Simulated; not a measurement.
Computed with DFT PBE, scalar-relativistic, plane waves, PAW. All cells share a 420 eV cutoff and Γ-centred k meshes spaced at most about 0.3 Å⁻¹ (about 0.25 or finer for metals, 2π included). No spin polarisation in the final relaxations.

All energies are static (0 K, no zero-point motion). All come from trial cells, and lower structures may exist.

Question: Order these relaxed structures of Rb₃AuC by energy, lowest first, with the energy over the lowest of them.
1.

```
CELL_PARAMETERS angstrom
6.43440 0.00000 0.00000
0.00000 6.43440 0.00000
0.00000 0.00000 6.43440
ATOMIC_POSITIONS crystal
Rb 0.50000 0.00000 0.00000
Rb 0.00000 0.50000 0.00000
Rb 0.00000 0.00000 0.50000
C 0.50000 0.50000 0.50000
Au 0.00000 0.00000 0.00000
```

2.

```
CELL_PARAMETERS angstrom
5.85911 0.00000 0.00000
0.00000 5.85911 0.00000
0.00000 0.00000 5.85911
ATOMIC_POSITIONS crystal
Rb 0.50000 0.50000 0.00000
Rb 0.50000 0.00000 0.50000
Rb 0.00000 0.50000 0.50000
C 0.50000 0.50000 0.50000
Au 0.00000 0.00000 0.00000
```

Answer: 2 (0 meV/atom), 1 (378 meV/atom). Forms: 2 antiperovskite type, Pm-3m; 1 antiperovskite type, Pm-3m. Counting Au or Rb atoms around C (for each partner element, those within 1.25 times its shortest distance or 1.15 times the sum of covalent radii, where it is the nearest in units of that sum or under 1.3; the shortest distance is added where it is long for a bond): cell 2 has C 6; cell 1 has C 12 from 4.5 Å. Even the lowest lies +0.87 eV/atom against the elements.

Spin–orbit coupling, which can matter for Au, is left out. A magnetic state wasn't ruled out in cells without spin, among them Pm-3m at 40.2 Å³/atom, Pm-3m at 53.3 Å³/atom. Cells relaxed within their symmetry can be saddle points. Some types were kept out of the candidates beforehand, so the set may lack a known form.

Run times: of two of the runs behind this (PBE cell relaxation; inputs of 5 atoms), the shorter needed 39 s of wall time and the longer 47 s, on one thread of Arm Neoverse N1. Launch command: `dft run input.yaml --threads 1 --pin off --max-ram 2048MiB --backend cpu --events-out ev --progress --plain --runs-dir out`. The hosts were shared with other jobs. The program was a development build.
